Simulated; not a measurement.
Optical constants of Be₂NF

All numbers below come from an electronic-structure code, DFT PBEsol, scalar-relativistic, plane waves, PAW. Plane waves to 420 eV; Γ-centred k mesh 12×12×12; Gaussian smearing of 0.01 eV. No spin polarisation.

Equilibrium structure at this level:
```
CELL_PARAMETERS angstrom
1.33198 0.76902 4.48039
-1.33198 0.76902 4.48039
0.00000 -1.53803 4.48039
ATOMIC_POSITIONS crystal
Be 0.27555 0.27555 0.27555
Be 0.72445 0.72445 0.72445
N 0.00000 0.00000 0.00000
F 0.50000 0.50000 0.50000
```

The cell was built by swapping an element in a database structure (itself possibly hypothetical) and relaxing; it need not be the stable form of this composition.

Independent-particle response (no local fields, no excitons) on a 18×18×18 mesh, broadened by 0.1 eV. Light polarised along y.

(1) Tabulate ε₁ and ε₂ against photon energy.

(2) Where is the highest local maximum of ε₂ between 0.3 and 12 eV?

(3) How do the static value and the gaps compare?

Answers

(1)
```
E (eV)     ε₁     ε₂
   0.1   3.87   0.00
   0.6   3.88   0.00
   1.1   3.90   0.00
   1.6   3.93   0.00
   2.1   3.97   0.00
   2.6   4.04   0.00
   3.1   4.12   0.00
   3.6   4.22   0.01
   4.1   4.35   0.01
   4.6   4.51   0.01
   5.1   4.73   0.02
   5.6   5.03   0.04
   6.1   5.46   0.07
   6.6   6.17   0.35
   7.1   7.04   1.44
   7.6   6.85   2.53
   8.1   5.89   3.64
   8.6   5.61   3.20
   9.1   5.23   3.06
   9.6   6.90   2.71
  10.1   9.50   6.96
  10.6   2.94  12.93
  11.1  -0.67   6.84
  11.6  -0.32   5.20
```

(2) At 10.6 eV, where ε₂ = 12.9.

(3) ε₁(0) = 3.87; on the self-consistent k mesh the Kohn–Sham gap is 3.26 eV and the least direct gap 3.26 eV.

Timing: the PBEsol single point behind this (4 atoms in its input) took 78 s on one thread (processor not recorded). The program was a development build.
